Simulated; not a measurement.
An input:

```yaml
crystal:
  lattice:
    - [3.0842140762, 0.0, 0.0]
    - [0.0, 3.0842140762, 0.0]
    - [0.0, 0.0, 3.0842140762]
  atoms:
    - { symbol: Tl, position: [0.0, 0.0, 0.0] }
hamiltonian:
  xc: lda
  pseudopotentials:
    kind: paw_fr
    paw:
      Tl: "pseudopotentials/Tl.paw"
basis:
  ecutwfc: 420
  fft_grid_basis: typed
kpoints:
  mp_grid: { grid: [10, 10, 10], shift: [0, 0, 0] }
magnetization:
  noncollinear: true
  spin_orbit: true
scf:
  occupations: { method: fermi_dirac, width: 0.1 }
output:
  write_density: true
  write_potential: true
  elf: true
  volumetric_format: npy
```

and its output:

```
Warning: the record states the generating functional pbe (its physics header spells it `PBE`), which answers neither for hamiltonian.xc's functional nor for the lda family's — results may be inconsistent (PPs are generated against a specific XC)
Engine: dft, aarch64-unknown-linux-gnu
Pseudopotentials: kind: paw_fr
Pseudopotential: Tl, paw_fr, valence charge 13, recommended cutoff 420 eV (normal) 
Functional definition: SPW92
  exchange = slater_x
  correlation = pw_c
non-collinear run that drives no moment, with spin-orbit: no starting moment large enough to seed its density (crystal.atoms[].spin), no starting occupations that ask for one, no magnetisation constraint and no magnetic field, so the semilocal B_xc is pinned to zero
Crystal: 1 atoms, lattice volume = 29.338 Å³
Basis set: ecut = 420 eV, 587 PW (Γ)
Bands: 22, of which v1, the nominal top of the filled ones, is band 13 counted from 1 (12 counted from 0)
Symmetry: 48 space group operations + 48 with time reversal
Magnetic group: BNS 221.93 (UNI 1595), of the structure as read, at distance tolerance 3.1e-5 Å
k-points: 56 of 1000
Projection manifold: j_resolved (fully-relativistic pseudo-atomic orbitals)
Non-local potential: Tl, projectors of the file, l = 0: 2, l = 1: 4, l = 2: 4, l = 3: 2
PAW form: soft (Blöchl's): semilocal exchange-correlation on the pseudo side does not see the compensation charge
PAW frozen core: Tl, regenerated for the run's functional, and the local potential with it (the file was generated under x = pbe(κ = 0.804, μ = 0.2195149727645171), c = pbe(β = 0.06672455060314922))
PAW one-centre angular grid: Tl, 590 points (default); XC on 64 Gauss nodes
Initial density: superposition of atomic densities (chi_scale 0.1, normalization cell)
Initial wavefunctions: pseudopotential atomic-orbital guess
Functional: x = slater, c = lda
SCF iter   1: F=—  HF=-11180.689895 eV  |F-HF|=—  |Δ(HF+E_count)|=         —  Δρ=1.83e-2  dr2=1.10e-1  dr2_m=0.00e0 (ungated)  ethr=3.10e-3  |M|=0.00e0 ∫|m|=0.00e0 μB  |m|>n=0.0e0 m-floor=0.0e0 τ_xc=0.0e0  β_m=0.30  ⟨swp⟩=9.7  Hψ=3839  notcnv=0  defer=36
SCF iter   2: F=—  HF=-11180.661926 eV  |F-HF|=—  |Δ(HF+E_count)|=   2.80e-2  Δρ=1.25e-2  dr2=5.06e-2  dr2_m=0.00e0 (ungated)  ethr=8.43e-4  |M|=0.00e0 ∫|m|=0.00e0 μB  |m|>n=0.0e0 m-floor=0.0e0 τ_xc=0.0e0  β_m=0.59  ⟨swp⟩=1.0  Hψ=841  notcnv=0  defer=50
SCF iter   3: F=—  HF=-11180.644484 eV  |F-HF|=—  |Δ(HF+E_count)|=   1.74e-2  Δρ=2.06e-3  dr2=5.51e-4  dr2_m=0.00e0 (ungated)  ethr=3.89e-4  |M|=0.00e0 ∫|m|=0.00e0 μB  |m|>n=0.0e0 m-floor=0.0e0 τ_xc=0.0e0  β_m=0.77  ⟨swp⟩=2.0  Hψ=1052  notcnv=0  defer=50
SCF iter   4: F=—  HF=-11180.644708 eV  |F-HF|=—  |Δ(HF+E_count)|=   2.24e-4  Δρ=2.63e-4  dr2=2.66e-5  dr2_m=0.00e0 (ungated)  ethr=4.24e-6  |M|=0.00e0 ∫|m|=0.00e0 μB  |m|>n=0.0e0 m-floor=0.0e0 τ_xc=0.0e0  β_m=0.75  ⟨swp⟩=2.4  Hψ=1069  notcnv=0  defer=150
SCF iter   5: F=—  HF=-11180.644700 eV  |F-HF|=—  |Δ(HF+E_count)|=   8.29e-6  Δρ=2.02e-5  dr2=5.78e-8  dr2_m=0.00e0 (ungated)  ethr=7.69e-10  |M|=0.00e0 ∫|m|=0.00e0 μB  |m|>n=0.0e0 m-floor=0.0e0 τ_xc=0.0e0  β_m=0.86  ⟨swp⟩=5.8  Hψ=3032  notcnv=0
SCF iter   6: F=-11180.644700 eV  HF=-11180.644700 eV  |F-HF|=1.29e-10  |Δ(HF+E_count)|=   1.22e-8  Δρ=8.34e-7  dr2=7.07e-11  dr2_m=0.00e0 (ungated)  ethr=4.44e-10  |M|=0.00e0 ∫|m|=0.00e0 μB  |m|>n=0.0e0 m-floor=0.0e0 τ_xc=0.0e0  ⟨swp⟩=1.0  Hψ=1728  notcnv=0
SCF 1 converged in 6 iterations: F = -11180.644700 eV  dr2 = 7.07e-11
SCF converged after 6 iterations
Magnetization: |M| = 0.0000 μB,  M = (+0.0000, +0.0000, +0.0000) μB
Absolute magnetization: 0.0000 μB (∫|m|)
  site 0: m = (+0.0000, +0.0000, +0.0000) μB, |m| = 0.0000 μB  (R = 1.27 Å)
Free energy (F): -11180.644700 eV
Harris-Foulkes:  -11180.644700 eV  (|F-HF|=1.29e-10)
Internal energy: -11180.629634 eV  (E = F + TS)
E sigma→0 (E₀):  -11180.637167 eV
Entropy (-TS):   -0.015066 eV (-15.066 meV/atom)
Fermi energy:    9.545611 eV
--- Per-component energies (eV) ---
  E_band       = -2.875444
  E_kinetic    = 334.574334
  E_local      = -928.893783  (includes V_loc(G=0)·N_el)
  E_nonlocal   = 320.509938
  E_hartree    = 344.921071
  E_xc         = -228.760609
  E_vxc        = -143.194299  (∫ρ·V_xc dr)
  E_paw        = -9903.513089  (= ΣΔE_a)
  E_vpaw       = -275.714009  (= ΣTr[D̂ρ^β])
  E_aug_tail   = 0.000032  (compensation charges beyond the density's cutoff)
  E_ewald      = -1119.357636
  E_core_change = -0.109893  (= ΣΔE_core)
  E_smearing   = -0.015066  (= −TS)
  E_closure    = -0.000000  (closes the sum)
  Σ components = -11180.644700   (vs F -11180.644700, Δ=0.00e0)
--- Band table (eV; the first three rows and the last of 56) ---
  k-point 0: bands = ["-3.3752", "-3.3752", "-3.3752", "-3.3752", "-1.1120", "-1.1120", "-1.1120", "-1.1120", "-0.5184", "-0.5184", "-0.4399", "-0.4399", "15.2736", "15.2736", "17.4152", "17.4152", "17.4152", "17.4152", "20.1849", "20.1849", "21.7458", "21.7458"]
  k-point 1: bands = ["-3.3727", "-3.3727", "-3.3359", "-3.3359", "-1.1161", "-1.1161", "-1.1124", "-1.1124", "-0.4660", "-0.4660", "-0.3439", "-0.3439", "14.5499", "14.5499", "16.6097", "16.6097", "17.6391", "17.6391", "20.7186", "20.7186", "21.7461", "21.7461"]
  k-point 2: bands = ["-3.3665", "-3.3665", "-3.2515", "-3.2515", "-1.1305", "-1.1305", "-1.1183", "-1.1183", "-0.5282", "-0.5282", "0.2123", "0.2123", "12.2136", "12.2136", "16.8385", "16.8385", "18.2756", "18.2756", "21.0448", "21.0448", "21.7451", "21.7451"]
  k-point 55: bands = ["-3.1845", "-3.1845", "-3.1845", "-3.1845", "-1.4096", "-1.4096", "-0.4326", "-0.4326", "-0.4326", "-0.4326", "9.7924", "9.7924", "10.1856", "10.1856", "12.3840", "12.3840", "12.3840", "12.3840", "16.8555", "16.8555", "17.9516", "17.9516"]
```

The run behind this took 4.8 s on 2 threads (processor not recorded). The program was a development build.
